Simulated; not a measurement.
**BaGa$_{2}$H$_{2}$: vibrational free energy, entropy and heat capacity**

Level of theory: DFT PBE, scalar-relativistic, plane waves, PAW. Cutoff 420 eV, 12×12×6 k-points (Γ-centred), Gaussian smearing of 0.10 eV. No spin polarisation. Phonons by linear response, acoustic sum rule imposed.

The cell, relaxed at this level:
```cif
data_structure
_symmetry_space_group_name_H-M 'P-3m1'
_symmetry_Int_Tables_number 164
_cell_length_a 4.5537
_cell_length_b 4.5537
_cell_length_c 4.9442
_cell_angle_alpha 90.000
_cell_angle_beta 90.000
_cell_angle_gamma 120.000
_cell_volume 88.79
loop_
_atom_site_label
_atom_site_type_symbol
_atom_site_symmetry_multiplicity
_atom_site_Wyckoff_symbol
_atom_site_fract_x
_atom_site_fract_y
_atom_site_fract_z
_atom_site_occupancy
Ba1 Ba 1 b 0.00000 0.00000 0.50000 1
Ga1 Ga 2 d 0.66667 0.33333 0.03002 1
H1 H 2 d 0.66667 0.33333 0.37395 1
```

The structure comes from a generated guess, relaxed at this level; another structure or a mixture of phases may lie lower. In a metal, frequencies and elastic constants depend on the k mesh and the smearing, soft modes and shear constants most. Some empty bands missed the eigensolver's threshold. Spin–orbit coupling is left out, which matters for heavy elements. The q mesh is coarse, so values between its points are rough.

Force constants from linear response on a 2×2×2 q mesh, interpolated to a fine mesh.

Phonon density of states, in bins of 25 cm⁻¹:
```json
{"bin centre (cm⁻¹)": "12.5", "share of modes (%)": "0.1"}
{"bin centre (cm⁻¹)": "37.5", "share of modes (%)": "1.4"}
{"bin centre (cm⁻¹)": "62.5", "share of modes (%)": "11.3"}
{"bin centre (cm⁻¹)": "87.5", "share of modes (%)": "15.1"}
{"bin centre (cm⁻¹)": "112.5", "share of modes (%)": "8.6"}
{"bin centre (cm⁻¹)": "137.5", "share of modes (%)": "7.0"}
{"bin centre (cm⁻¹)": "162.5", "share of modes (%)": "6.0"}
{"bin centre (cm⁻¹)": "187.5", "share of modes (%)": "10.5"}
{"bin centre (cm⁻¹)": "212.5", "share of modes (%)": "0.0"}
{"bin centre (cm⁻¹)": "237.5", "share of modes (%)": "0.0"}
{"bin centre (cm⁻¹)": "262.5", "share of modes (%)": "0.0"}
{"bin centre (cm⁻¹)": "287.5", "share of modes (%)": "0.0"}
{"bin centre (cm⁻¹)": "312.5", "share of modes (%)": "0.0"}
{"bin centre (cm⁻¹)": "337.5", "share of modes (%)": "0.0"}
{"bin centre (cm⁻¹)": "362.5", "share of modes (%)": "0.0"}
{"bin centre (cm⁻¹)": "387.5", "share of modes (%)": "0.0"}
{"bin centre (cm⁻¹)": "412.5", "share of modes (%)": "0.0"}
{"bin centre (cm⁻¹)": "437.5", "share of modes (%)": "0.0"}
{"bin centre (cm⁻¹)": "462.5", "share of modes (%)": "0.0"}
{"bin centre (cm⁻¹)": "487.5", "share of modes (%)": "0.0"}
{"bin centre (cm⁻¹)": "512.5", "share of modes (%)": "0.0"}
{"bin centre (cm⁻¹)": "537.5", "share of modes (%)": "0.0"}
{"bin centre (cm⁻¹)": "562.5", "share of modes (%)": "0.0"}
{"bin centre (cm⁻¹)": "587.5", "share of modes (%)": "0.0"}
{"bin centre (cm⁻¹)": "612.5", "share of modes (%)": "0.0"}
{"bin centre (cm⁻¹)": "637.5", "share of modes (%)": "0.0"}
{"bin centre (cm⁻¹)": "662.5", "share of modes (%)": "1.3"}
{"bin centre (cm⁻¹)": "687.5", "share of modes (%)": "6.8"}
{"bin centre (cm⁻¹)": "712.5", "share of modes (%)": "4.4"}
{"bin centre (cm⁻¹)": "737.5", "share of modes (%)": "2.3"}
{"bin centre (cm⁻¹)": "762.5", "share of modes (%)": "7.8"}
{"bin centre (cm⁻¹)": "787.5", "share of modes (%)": "3.9"}
{"bin centre (cm⁻¹)": "812.5", "share of modes (%)": "0.0"}
{"bin centre (cm⁻¹)": "837.5", "share of modes (%)": "0.0"}
{"bin centre (cm⁻¹)": "862.5", "share of modes (%)": "0.0"}
{"bin centre (cm⁻¹)": "887.5", "share of modes (%)": "0.0"}
{"bin centre (cm⁻¹)": "912.5", "share of modes (%)": "0.0"}
{"bin centre (cm⁻¹)": "937.5", "share of modes (%)": "0.0"}
{"bin centre (cm⁻¹)": "962.5", "share of modes (%)": "0.0"}
{"bin centre (cm⁻¹)": "987.5", "share of modes (%)": "0.0"}
{"bin centre (cm⁻¹)": "1012.5", "share of modes (%)": "0.0"}
{"bin centre (cm⁻¹)": "1037.5", "share of modes (%)": "0.0"}
{"bin centre (cm⁻¹)": "1062.5", "share of modes (%)": "0.0"}
{"bin centre (cm⁻¹)": "1087.5", "share of modes (%)": "0.0"}
{"bin centre (cm⁻¹)": "1112.5", "share of modes (%)": "0.0"}
{"bin centre (cm⁻¹)": "1137.5", "share of modes (%)": "0.0"}
{"bin centre (cm⁻¹)": "1162.5", "share of modes (%)": "0.0"}
{"bin centre (cm⁻¹)": "1187.5", "share of modes (%)": "0.0"}
{"bin centre (cm⁻¹)": "1212.5", "share of modes (%)": "0.0"}
{"bin centre (cm⁻¹)": "1237.5", "share of modes (%)": "0.0"}
{"bin centre (cm⁻¹)": "1262.5", "share of modes (%)": "0.0"}
{"bin centre (cm⁻¹)": "1287.5", "share of modes (%)": "0.5"}
{"bin centre (cm⁻¹)": "1312.5", "share of modes (%)": "1.7"}
{"bin centre (cm⁻¹)": "1337.5", "share of modes (%)": "2.9"}
{"bin centre (cm⁻¹)": "1362.5", "share of modes (%)": "4.6"}
{"bin centre (cm⁻¹)": "1387.5", "share of modes (%)": "3.4"}
{"bin centre (cm⁻¹)": "1412.5", "share of modes (%)": "0.4"}
```

**Question.** Give the zero-point energy per atom.

**Answer.** 82.8 meV.

**Question.** How large are the vibrational entropy and heat capacity at 300 K?

**Answer.** S = 3.14 k_B and C_V = 2.09 k_B per atom, 70 % of the Dulong–Petit value.

**Question.** Tabulate them against temperature.

**Answer.**
```
T (K)  F_vib (meV/atom)  S (k_B/atom)  C_V (k_B/atom)
  100              78.6          1.24            1.42
  200              62.7          2.36            1.81
  300              38.9          3.14            2.09
  400               9.0          3.78            2.31
  500             -25.9          4.31            2.47
  600             -65.1          4.77            2.59
  700            -108.0          5.18            2.67
  800            -154.2          5.54            2.74
  900            -203.3          5.86            2.78
 1000            -255.1          6.16            2.82
```

Cost: the PBE phonon run behind this needed 7.7 min on 3 threads of Arm Neoverse V2, with a peak memory of 1.6 GiB. Launch command: `dft run input.yaml --threads 3 --pin off --max-ram 7680MiB --backend cpu --events-out ev --progress --plain --runs-dir out`. The host was shared with other jobs. The program was a development build.
